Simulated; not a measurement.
**Levels of theory for AsSI (Janus 2H monolayer)**

All numbers come from a plane-wave code. Simulation only: non-magnetic, and no claim that this is the phase found in nature.

A free-standing Janus 2H monolayer of AsSI, relaxed with r2SCAN. The sheet's in-plane cell has a = 3.724 Å, b = 3.724 Å (γ = 120.0°), and its outermost atoms lie 3.55 Å apart along the normal. As has 3 S at 2.56 Å and 3 I at 3.05 Å; S has 3 As at 2.56 Å; I has 3 As at 3.05 Å.

Relaxed lattice by functional, symmetry kept:
```tsv
functional	k mesh	a (Å)	thickness (Å)
PBE	12×12×1	3.744	3.56
r2SCAN	12×12×1	3.724	3.55
PBEsol	12×12×1	3.667	3.53
LDA	12×12×1	3.633	3.52
HSE06	6×6×1	3.703	3.52
```

Band edges at fixed r2SCAN geometry:
```json
{"level": "LDA", "k mesh": "12×12×1", "gap (eV)": "0.46", "kind": "indirect", "edges": "Γ → M", "least direct gap (eV)": "1.25", "rough cost": "24 core-seconds"}
{"level": "PBE", "k mesh": "12×12×1", "gap (eV)": "0.54", "kind": "indirect", "edges": "Γ → M", "least direct gap (eV)": "1.30", "rough cost": "30 core-seconds"}
{"level": "PBE+SOC", "k mesh": "12×12×1", "gap (eV)": "0.24", "kind": "indirect", "edges": "Γ → M", "least direct gap (eV)": "0.76", "rough cost": "2.7 core-minutes"}
{"level": "r2SCAN", "k mesh": "12×12×1", "gap (eV)": "0.72", "kind": "indirect", "edges": "Γ → M", "least direct gap (eV)": "1.42", "rough cost": "60 core-seconds"}
{"level": "r2SCANh", "k mesh": "6×6×1", "gap (eV)": "1.13", "kind": "indirect", "edges": "Γ → M", "least direct gap (eV)": "1.85", "rough cost": "15 core-minutes"}
{"level": "HSE06", "k mesh": "6×6×1", "gap (eV)": "1.01", "kind": "indirect", "edges": "Γ → M", "least direct gap (eV)": "1.82", "rough cost": "10 core-minutes"}
{"level": "PBE0", "k mesh": "6×6×1", "gap (eV)": "1.66", "kind": "indirect", "edges": "Γ → M", "least direct gap (eV)": "2.44", "rough cost": "10 core-minutes"}
```
PBE, PBE+SOC: smearing of 0.02 eV; the others have fixed occupations.
Wave cutoffs: 420 eV, 500 eV (r2SCAN, r2SCANh). Run but not listed, since they were read on a mesh alone, on too coarse a mesh, or into states of the vacuum: LC-ωPBE.
Costs come from shared machines and give only the order; PBE's includes the band path. The runs had 4 threads of Arm Neoverse V1 (shared host).

HSE06 gives an indirect gap of 1.01 eV, from Γ to M; the least direct gap is 1.82 eV at Γ–M (0.17 of the way from Γ). Spin-orbit coupling changes the PBE gap by -0.301 eV, to 0.24 eV.

r2SCAN covers 38 % of the step from PBE to HSE06, while HSE06 needs about 10 times r2SCAN's rough cost (on a coarser mesh). For gaps to 0.1 eV, spin-orbit coupling (up to 0.54 eV here) has to be included. All these functionals give a gap of the same kind, indirect.

Only the levels marked +SOC include spin-orbit coupling.

For some runs the program warns that the potential is rough where the density is thin, which bears on empty states near the vacuum.
